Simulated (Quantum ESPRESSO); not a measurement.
Runs of Quantum ESPRESSO 7.5 on GdO. Symmetry: P-6m2, No. 187, hexagonal system. The conventional cell has a = 3.113 Å, b = 3.113 Å, c = 3.038 Å, α = 90.00°, β = 90.00°, γ = 120.00°. Around Gd (site symmetry -6m2) lie 6 O at 2.35 Å. O (site symmetry -6m2) is surrounded by 6 Gd at 2.35 Å. The cell comes from a database or a generator and needn't be the stable form of this composition.

```csv
level,form of the LDA correlation,gap on the mesh (eV),pressure (GPa),moment (μB),largest force (eV/Å)
PW91+U,-,none,37.5,0.00,0.05
LDA+U,PZ81,none,(a),0.00,0.02
PBE+U,-,none,38.0,0.00,0.05
RPBE+U,-,none,42.5,0.00,0.07
revPBE+U,-,none,41.3,0.00,0.07
PBEsol+U,-,none,29.7,0.00,0.03
```

Alike in all rows: task single point; potentials or basis SSSP 1.3 efficiency PBE; spin collinear, antiferromagnetic start; Gd f U = 7 eV; cell as given; k mesh 5 × 5 × 4; cutoff (eV) 748; smearing gaussian 0.05 eV; the mesh is coarse, so values aren't converged.

Task: Estimate the missing entries.

Result: (a) 24.0.

Caveats: all runs use coarse meshes; spin-orbit coupling is left out, which moves the levels of the heavy elements; the potentials were made for another functional, which shifts forces and pressure (some runs); the pressure on the cell as given is tens of GPa (some runs).

A k mesh can miss the band edges, and the runs leave out spin-orbit coupling on Gd.

A gap of «none» marks a metal or a gap under the smearing width.

Wall times with 4 atoms in the input: LDA+U single point, 75 s; PBEsol+U single point, 86 s; PBE+U single point, 87 s; RPBE+U single point, 89 s; PW91+U single point, 90 s; revPBE+U single point, 1.7 min. They ran on 2 MPI ranks of Arm Neoverse V2. This isn't a like-for-like benchmark. The hosts were shared with other jobs, which can slow a run.
